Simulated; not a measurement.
A relaxed cell of BaCdInC₆N₆ is given with its symmetry left out. The cell was found from a structure generator's guess, not taken from experiment.

Computed with DFT PBE, scalar-relativistic, plane waves, PAW. Cutoff 420 eV, Γ-centred mesh, Gaussian smearing, no spin polarisation.

```
CELL_PARAMETERS angstrom
0.00000 5.84224 5.84224
5.84224 0.00000 5.84224
5.84224 5.84224 0.00000
ATOMIC_POSITIONS crystal
Ba 0.75000 0.75000 0.75000
Cd 0.50000 0.50000 0.50000
In 0.00000 0.00000 0.00000
C 0.80015 0.19985 0.19985
C 0.80015 0.80015 0.19985
C 0.19985 0.80015 0.19985
C 0.19985 0.80015 0.80015
C 0.19985 0.19985 0.80015
C 0.80015 0.19985 0.80015
N 0.70023 0.29977 0.29977
N 0.70023 0.70023 0.29977
N 0.29977 0.70023 0.29977
N 0.29977 0.70023 0.70023
N 0.29977 0.29977 0.70023
N 0.70023 0.29977 0.70023
```

The zero of energy is the elements' standard structures at the same level (N₂ as a molecule); no fitted shifts are applied.

Question: Find its symmetry and describe it.

Answer: F-43m (No. 216). Conventional cell: a = 11.684 Å. Ba has 12 N at 4.17 Å and 12 C at 4.17 Å (long contacts); around Cd lie 6 N at 2.34 Å; In is surrounded by 6 C at 2.34 Å; C is surrounded by 1 N at 1.17 Å, 1 In at 2.34 Å, 4 C at 3.30 Å, 1 Cd at 3.51 Å and 2 Ba at 4.17 Å; N has 1 C at 1.17 Å, 1 Cd at 2.34 Å, 4 N at 3.31 Å, 1 In at 3.50 Å and 2 Ba at 4.17 Å.

Question: How far does it lie from the elements in energy?

Answer: +0.42 eV/atom. A positive value: parting into the elements would lower its energy.

Question: Is it a metal?

Answer: Yes, bands cross the Fermi level on the 6×6×6 mesh.

Question: From what recipe could a structure generator have reached it?

Answer: One such recipe: cyanide-bridged rock-salt net of two metals, 1 guest cations a cell (F-43m, No. 216). Other recipes can lead to the same cell.

The last run used a 6×6×6 mesh for its 15-atom cell and Gaussian smearing of 0.10 eV. An odd number of electrons in the primitive cell allows no gap without spin; a larger cell or a magnetic state could open one. The reference form of C is held partly by dispersion forces, which this level lacks. A structure relaxed within its symmetry needn't be a true minimum.

Wall times with 15 atoms in the input, where recorded: PBE single point (3 runs), 18 to 93 s each; PBE cell relaxation (2 runs), 2.8 to 3.8 min each. They ran on one thread of Arm Neoverse V2. Launch command: `dft run input.yaml --threads 1 --pin off --max-ram 2560MiB --backend cpu --events-out ev --progress --plain --runs-dir out`. The times give a sense of scale, and aren't a controlled comparison. The hosts were shared with other jobs. The program was a development build.
